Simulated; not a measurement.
A generator proposed this cell of HfTi3O8.

```
Hf Ti O
1.0
     3.77237    0.00000    0.00000
     0.00000    3.77237    0.00000
     0.00000    0.00000    9.48224
Hf Ti O
1 3 8
Cartesian
  1.8862 1.8862 4.7411
  0.0000 0.0000 0.0000
  0.0000 1.8862 2.3706
  1.8862 0.0000 7.1117
  0.0000 0.0000 1.9590
  1.8862 1.8862 6.7002
  0.0000 1.8862 4.3296
  1.8862 0.0000 9.0707
  0.0000 1.8862 0.4115
  1.8862 0.0000 5.1526
  0.0000 0.0000 7.5232
  1.8862 1.8862 2.7821
```

These are results of DFT PBE, scalar-relativistic, plane waves, PAW, not measurements. Plane waves to 420 eV, a k mesh through Γ of 4×4×2 on the computed 12-atom cell and Gaussian smearing (0.10 eV); collinear spin from starting moments 0.0 1.0 1.0 1.0 0.0 0.0 0.0 0.0 0.0 0.0 0.0 0.0 μB.

Energies over the elements count from the elements' standard structures at the same level (O₂ as a molecule), with no fitted energy shifts.

Problem. How far from equilibrium is it?

Solution. The pressure is 24.5 GPa (the mean over three directions, positive in compression), the largest force is 3.46 eV/Å, and the energy is −3.01 eV/atom against the elements. The shortest distance is 1.93 Å.

Problem. How much does it gain on relaxing, and where does it end?

Solution. Relaxing gains about 0.13 eV/atom in 13 ionic steps and ends at −3.135 eV/atom on the finer mesh. The symmetry stays P-4m2 (No. 115). The volume per atom grows by 9.6 %, from 11.2 to 12.3 Å³. The shortest distance goes from 1.93 Å (Hf–O and Ti–O) to 1.97 Å (Ti–O). Conventional cell: a = 3.858 Å, c = 9.937 Å. Hf has 4 O at 2.02 Å, 2 O at 2.19 Å and 4 Ti at 3.24 Å; around Ti on a site of symmetry -4m2 lie 6 O at 1.97–1.98 Å; O on its first site is surrounded by 3 Ti at 1.97–1.98 Å; 4 more sites not described.

The last run used an 8×8×4 mesh (in the run's order of axes) for its 12-atom cell and Gaussian smearing of 0.02 eV. These runs have no spin–orbit coupling, which can matter for Hf. The relaxation can't lower the symmetry of the start. A later test with randomly moved atoms ended 1 meV/atom lower on a coarse mesh, in C2 at a loose tolerance, which is no clear verdict on its stability.

Wall times with 12 atoms in the input, where recorded: PBE single point, 21 s; PBE cell relaxation (2 runs), 98 s to 2 min each. They ran on 4 threads of Arm Neoverse N1. Launch command: `dft run input.yaml --threads 4 --pin off --max-ram 8192MiB --backend cpu --events-out ev --progress --plain --runs-dir out`. Each time covers all that its run computed. The hosts were shared, so the times are rough. The program was a development build.
